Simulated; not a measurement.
The structure comes from a relaxation in the same program, started in the rocksalt type. Whether it is a known phase or the ground state wasn't checked. The listed cell was then made from it by scaling, straining or moving an atom.

LaP: DFT, PBE, all-electron LAPW, scalar-relativistic. What sets it apart from a plain run of this crystal: volume scaled by 0.9405.

Command: `dft run input.yaml --threads 1 --pin off --max-ram 2048MiB --backend cpu --events-out ev --progress --plain --runs-dir out` The run took 12 s on 1 thread of Arm Neoverse V1, with other jobs on the host.

```yaml
crystal:
  lattice:
    - [0.0, 2.9648242105, 2.9648242105]
    - [2.9648242105, 0.0, 2.9648242105]
    - [2.9648242105, 2.9648242105, 0.0]
  atoms:
    - { symbol: La, position: [0.0, 0.0, 0.0] }
    - { symbol: P, position: [0.5, 0.5, 0.5] }
kpoints:
  mp_grid: { grid: [11, 11, 11] }
scf:
  occupations: { method: fermi_dirac, width: 0.08 }
hamiltonian:
  xc: pbe
  pseudopotentials: { kind: all_electron, lapw: { basis_error: 0.00025 } }
output:
  forces: true
  stress: true
  eigenvalues: true
```

Output (standing set-up lines are left out):

```
LAPW: plane waves up to 6.922 Å⁻¹, error target 2.5e-4 eV per atom; small_component_spin mean_spin; P in spheres of 1.337 Å, 13 of its electrons in bands, Dirac shells []; La in spheres of 1.628 Å, 29 of its electrons in bands, Dirac shells []
Crystal: 2 atoms, lattice volume = 52.123 Å³
Basis set: ecut = 182.5497713471276 eV, 283 PW (Γ), exchange–correlation at level 2
Space group: Fm-3m (ITA 225), of the structure as read, at distance tolerance 3.7e-5 Å
iter 1 solved again at ethr=2.83e-3 eV; its pass at ethr=1.00e-1 eV (dr2=1.19e0 eV) is discarded
SCF iter   1: F=—  HF=-240420.604493 eV  |F-HF|=—  |Δ(HF+E_count)|=         —  Δρ=3.23e-2  dr2=1.19e0  ethr=2.83e-3  ⟨swp⟩=2.0  Hψ=9486  notcnv=0
preconditioner: auto → none  [insulator: Δε(μ)=0.288 eV  Ē_g=11.382 eV  σ=0.080 eV  W_gap=0.70  n_scr=14 (ndim 8)  ℏωp=19.2 eV  f_vac=0.000  D(μ)=0.05/eV (n_scr^D=0)  ε∞_Penn≈3.9]
iter 2 solved again at ethr=1.53e-4 eV; its pass at ethr=2.83e-3 eV (dr2=6.41e-2 eV) is discarded
SCF iter   2: F=—  HF=-240420.372377 eV  |F-HF|=—  |Δ(HF+E_count)|=   2.32e-1  Δρ=9.34e-3  dr2=6.41e-2  ethr=1.53e-4  ⟨swp⟩=2.0  Hψ=8084  notcnv=0
SCF iter   3: F=—  HF=-240420.315009 eV  |F-HF|=—  |Δ(HF+E_count)|=   5.74e-2  Δρ=5.51e-3  dr2=2.69e-2  ethr=1.53e-4  ⟨swp⟩=3.0  Hψ=5235  notcnv=0
SCF iter   4: F=—  HF=-240420.316984 eV  |F-HF|=—  |Δ(HF+E_count)|=         —  Δρ=1.44e-3  dr2=1.54e-3  ethr=6.42e-5  ⟨swp⟩=2.0  Hψ=4700  notcnv=0
the basis was enlarged: its passes take 1.2 MiB over the memory plan, 1 of 1 planned eigensolver slots
SCF iter   5: F=—  HF=-240420.317267 eV  |F-HF|=—  |Δ(HF+E_count)|=   2.83e-4  Δρ=1.82e-4  dr2=1.73e-5  ethr=3.67e-6  ⟨swp⟩=2.1  Hψ=4775  notcnv=0
SCF iter   6: F=—  HF=-240420.317285 eV  |F-HF|=—  |Δ(HF+E_count)|=   1.80e-5  Δρ=2.59e-5  dr2=2.03e-7  ethr=4.13e-8  ⟨swp⟩=3.0  Hψ=4926  notcnv=0
SCF iter   7: F=-240420.317286 eV  HF=-240420.317286 eV  |F-HF|=1.25e-8  |Δ(HF+E_count)|=   6.72e-7  Δρ=3.99e-6  dr2=4.80e-9  ethr=4.83e-10  ⟨swp⟩=3.0  Hψ=5099  notcnv=0
SCF 1 converged in 7 iterations: F = -240420.317286 eV  dr2 = 4.80e-9
SCF converged after 7 iterations
Free energy (F): -240420.317286 eV
Harris-Foulkes:  -240420.317286 eV  (|F-HF|=1.25e-8)
Internal energy: -240420.312210 eV  (E = F + TS)
E sigma→0 (E₀):  -240420.314748 eV
Entropy (-TS):   -0.005075 eV (-2.538 meV/atom)
Fermi energy:    12.128903 eV
--- Per-component energies (eV) ---
  E_band       = -3334.497276
  E_kinetic    = 256178.275366
  E_xc         = -6183.566981
  E_electrostatic = -490415.020595  (all electrons and nuclei)
  E_smearing   = -0.005075  (= −TS)
  E_closure    = 0.000000  (closes the sum)
  E_atoms      = -240406.980685  (free atoms, spherical and without spin; not in F)
  Σ components = -240420.317286   (vs F -240420.317286, Δ=0.00e0)
  Basis errors (estimates in eV, not in F): energy 1.1e-4 per atom: plane waves 1.0e-4 (5.5e-5 summed), levels above the bands 1.0e-17, relativity 9.4e-9, radial functions 1.2e-5, core shells 3.3e-11; eigenvalues (radial functions only) 4.6e-7; not estimated: angular momenta, meshes, grids; target (lapw.basis_error) 2.5e-4; muffin-tin radii P 1.337 Å, La 1.628 Å
--- Forces (eV/Å), atoms counted from 1 ---
  atom   1  La    -0.00000000    -0.00000000    -0.00000000
  atom   2  P      0.00000000    -0.00000000     0.00000000
  max |Σ_I F_I| component: 4.14e-30 eV/Å
--- Stress (GPa, compression-positive) ---
        5.021397       0.000000       0.000000
        0.000000       5.021397      -0.000000
        0.000000      -0.000000       5.021397
  P = ⅓ Tr σ = 5.0214 GPa (50.214 kbar)
--- Band table (eV; the first three rows and the last of 56) ---
  k-point 0: bands = ["-246.2085", "-179.7925", "-179.7925", "-179.7925", "-154.4432", "-104.9146", "-104.9146", "-104.9146", "-83.7935", "-83.7935", "-83.7935", "-83.7736", "-83.7736", "-19.4980", "-3.0158", "-3.0158", "-3.0158", "2.7994", "12.1626", "12.1626", "12.1626", "13.8551", "13.8551", "13.8551", "14.7605", "14.7605"]
  k-point 1: bands = ["-246.2085", "-179.7925", "-179.7925", "-179.7925", "-154.4432", "-104.9146", "-104.9146", "-104.9146", "-83.7935", "-83.7935", "-83.7935", "-83.7736", "-83.7736", "-19.4931", "-3.0932", "-3.0206", "-3.0206", "2.9291", "11.7620", "11.8943", "11.8943", "13.8620", "13.9796", "13.9796", "14.9417", "14.9417"]
  k-point 2: bands = ["-246.2085", "-179.7925", "-179.7925", "-179.7925", "-154.4432", "-104.9146", "-104.9146", "-104.9146", "-83.7935", "-83.7935", "-83.7935", "-83.7736", "-83.7736", "-19.4801", "-3.2889", "-3.0333", "-3.0333", "3.2733", "10.9311", "11.3677", "11.3677", "13.9089", "14.2857", "14.2857", "15.1667", "15.1667"]
  k-point 55: bands = ["-246.2085", "-179.7925", "-179.7925", "-179.7925", "-154.4432", "-104.9146", "-104.9146", "-104.9146", "-83.7935", "-83.7935", "-83.7935", "-83.7736", "-83.7736", "-19.4173", "-3.4566", "-3.4544", "-3.2812", "3.6520", "10.2894", "11.0835", "11.1244", "14.1605", "14.5549", "15.2199", "15.2448", "15.2998"]
```
